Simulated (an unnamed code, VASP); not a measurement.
**Mn in VASP and in the unnamed code**

```
Mn
1.0
     3.66714    0.00000    0.00000
    -1.83357    3.17583    0.00000
     0.00000    0.00000    4.25121
Mn
4
Direct
  0.00000 0.00000 0.25000
  0.00000 0.00000 0.75000
  0.33333 0.66667 0.75000
  0.66667 0.33333 0.25000
```

Alike in both runs: functional PBEsol; k mesh 6 × 6 × 4; occupations gaussian, width 0.1 eV; no spin polarisation.

The unnamed code relaxed the structure, and its values are those at the end. VASP's run is a single point on that final structure, the one shown.

|  | VASP | unnamed code |
| --- | --- | --- |
| version | VASP 6.6.1 | unnamed code |
| potentials or method | VASP PAW PBE potentials, release 64 (Mn_pv) | scalar-relativistic, plane waves, PAW |
| plane-wave cutoff (eV) | 520 | 420 |
| valence electrons in the cell | 52 | 60 |

|  | VASP | unnamed code | unnamed code less VASP |
| --- | --- | --- | --- |
| gap on the k mesh at the Fermi level (eV) | none | none | - |
| pressure (GPa) | 1.1 | 0.3 | -0.81 |

A gap of «none» marks a metal or a gap that the smearing closes. The two sets of potentials don't hold the same shells in valence.

Caveats: the k mesh is coarse (spacing up to 0.37 Å⁻¹), so the values aren't converged; the PAW data sets were made with another functional, which shifts forces and pressure a little (VASP); the run has no spin polarisation. Spin polarisation is off, so any magnetic state and its effect on volume and gap are missing.
